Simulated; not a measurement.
## Single point on Sn

This is elemental Sn in the diamond structure, strained and with atoms displaced.

Level of theory: development build, DFT, PBE, all-electron full-potential LAPW, scalar-relativistic, point nucleus. k-points 2×2×2 (half-step shift), Fermi–Dirac smearing of 0.15 eV. The mesh is coarse, so the numbers hold for this sampling and aren't converged over the zone. In metals such a mesh can move stress, forces and moments by their own size. On this fcc-type cell the shift lowers the mesh's symmetry. The run is spin-unpolarised. Labels count atoms in the order given.

```xyz
2
Lattice="-3.4075 0.1463 3.3448 -0.0687 3.5277 3.4224 -3.4291 3.4718 0.1247" Properties=species:S:1:pos:R:3 pbc="T T T"
Sn   -4.8068    3.0017    3.2403
Sn   -6.0102    4.6755    5.1359
```

(1) Give the forces on the atoms and the pressure.

(2) What does r2SCAN by all-electron PAW datasets generated for the cell without frozen cores, scalar-relativistic, point nucleus give for this geometry?

(3) Repeat with LDA (PW92) by all-electron full-potential LAPW, scalar-relativistic, point nucleus.

## Answers

(1) 
Forces in eV/Å:
```
Sn1   2.071  0.812  0.687
Sn2  -2.071 -0.812 -0.687
```

Stress (GPa; xx, yy, zz, yz, xz, xy; compression positive): 1.74, 1.97, -0.30, 1.02, 4.80, 5.96.

```json
{
  "All-electron free energy E − TS (its zero hangs on the relativistic scheme and nucleus)": "-336186.812 eV",
  "Pressure": "1.14 GPa",
  "Largest force": "2.328 eV/Å"
}
```

(2) Relative to PBE, the pressure drops by 1.82 GPa to -0.68 GPa, and the forces move by 0.266 eV/Å (r.m.s. over the atoms).

Forces in eV/Å:
```
Sn1   2.149  0.908  0.922
Sn2  -2.149 -0.908 -0.922
```

(3) Against PBE, the pressure decreases by 2.66 GPa to -1.52 GPa, and the forces move by 0.200 eV/Å (r.m.s. over the atoms).

| atom | Fx (eV/Å) | Fy (eV/Å) | Fz (eV/Å) |
| --- | --- | --- | --- |
| Sn1 | 1.965 | 0.724 | 0.541 |
| Sn2 | -1.965 | -0.724 | -0.541 |
